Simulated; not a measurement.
Theory: DFT PBE, scalar-relativistic, plane waves, PAW. All cells share a 420 eV cutoff and Γ-centred k meshes spaced at most about 0.3 Å⁻¹ (2π included). No spin polarisation.

Temperature and zero-point effects are left out.

Compare these two cells of InGaP₂, each relaxed at this level.

A. Space group P-4m2 (No. 115), tetragonal, a = 4.042 Å, c = 5.766 Å. Around In lie 4 P at 2.55 Å; Ga is surrounded by 4 P at 2.41 Å; P has 2 Ga at 2.41 Å and 2 In at 2.55 Å.

B. Space group P3m1 (No. 156), trigonal, a = 4.041 Å, c = 6.681 Å. Around In lie 4 P at 2.52–2.58 Å; Ga has 4 P at 2.39–2.45 Å; around P on its first site lie 1 Ga at 2.39 Å and 3 In at 2.52 Å; around P on its second site lie 3 Ga at 2.45 Å and 1 In at 2.58 Å.

**Question.** Which form is favoured at zero pressure, and by what margin per atom?

**Answer.** A is lower, by 19 meV/atom. A has In and Ga ordered on zinc blende sites, space group P-4m2 (No. 115), 23.6 Å³/atom and a gap of 0.76 eV on its mesh; B has In and Ga ordered on wurtzite sites, space group P3m1 (No. 156), 23.6 Å³/atom and a gap of 0.50 eV. Both come from invented guesses.

Kohn–Sham gaps at this level usually fall short of measured ones. Cells relaxed within their symmetry can be saddle points.

The ordered zinc blende cell lies below the wurtzite one by 19 meV/atom at practically equal volume, so packing density does not decide between them. Strain probably does in part. Ga–P bonds are naturally shorter than In–P bonds, and in A each P binds two of each cation, so each bond type can keep a single length. In B the Ga and In layers alternate along c but must share one in-plane lattice constant. This stretches the three equivalent Ga–P bonds to 2.45 Å and compresses their In–P counterparts to 2.52 Å, while only the axial bonds relax freely. The usual preference of the weakly ionic III–V phosphides for zinc blende stacking acts in the same direction, and two cells differing in both stacking and cation order cannot separate the two contributions. The smaller gap of B may likewise reflect stronger coupling between folded conduction states under layered order. Whether A is stable against separation into GaP and InP, or against other cation orderings, remains open.
